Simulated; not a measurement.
The elements of this relaxed trial crystal are hidden behind letters.

```
lattice vectors (Å)
   0.0000    4.1547    4.1547
   4.1547    0.0000    4.1547
   4.1547    4.1547    0.0000
fractional positions
X 0.0000 0.0000 0.0000
X 0.2500 0.2500 0.2500
Z 0.6250 0.6250 0.6250
Z 0.1250 0.6250 0.6250
Z 0.6250 0.1250 0.6250
Z 0.6250 0.6250 0.1250
```

These are results of an electronic-structure code, DFT PBE, scalar-relativistic, plane waves, PAW, not measurements. The final run on the 6-atom cell used 420 eV, a Γ-centred 8×8×8 mesh, 0.10 eV smearing and no spin polarisation.

| Quantity | Value |
| --- | --- |
| Space group | Fd-3m (No. 227) |
| Conventional cell | a = 8.309 Å |
| Volume per atom | 23.91 Å³ |
| Density | 5.27 g/cm³ |
| Energy over the elements | +0.28 eV/atom |
| Gap on the 8×8×8 mesh of the 6-atom cell | 0 eV (a metal) |

Energies are uncorrected and count from the elements' standard states at the same level.

Q: X is a p-block element of period 4 and Z is a p-block element of period 4. Which elements are they?

A: X = Ga, Z = Se, so the formula is GaSe2. Density times volume gives a mean mass of 5.27 × 23.91/1.6605 = 75.9 u per atom, and this set has 75.9 u. Among the elements that the hints allow, noble gases aside, only these give it. Around Ga lie 12 Se at 3.44 Å and 4 Ga at 3.60 Å (long against covalent radii, as for large ions); around Se lie 6 Se at 2.94 Å and 6 Ga at 3.44 Å.

The cell is a metal run without spin; a magnetic state may lie lower. Symmetry constrained the relaxation, so the result can be a saddle point. Another cell of GaSe2 relaxed alike, in P-3m1, lies 0.48 eV/atom lower, so this cell isn't the stable form at this level.

Wall-clock times, where recorded: PBE single point (6 atoms), 14 s; PBE cell relaxation (2 runs, 3 to 6 atoms), 1.8 to 13 min each. They ran on one thread of Intel Xeon at 2.5 GHz (Skylake/Cascade Lake). Launch command: `dft run input.yaml --threads 1 --pin off --max-ram 2560MiB --backend cpu --events-out ev --progress --plain --runs-dir out`. Each time covers all that its run computed. The hosts were shared, so the times are rough. The program was a development build.
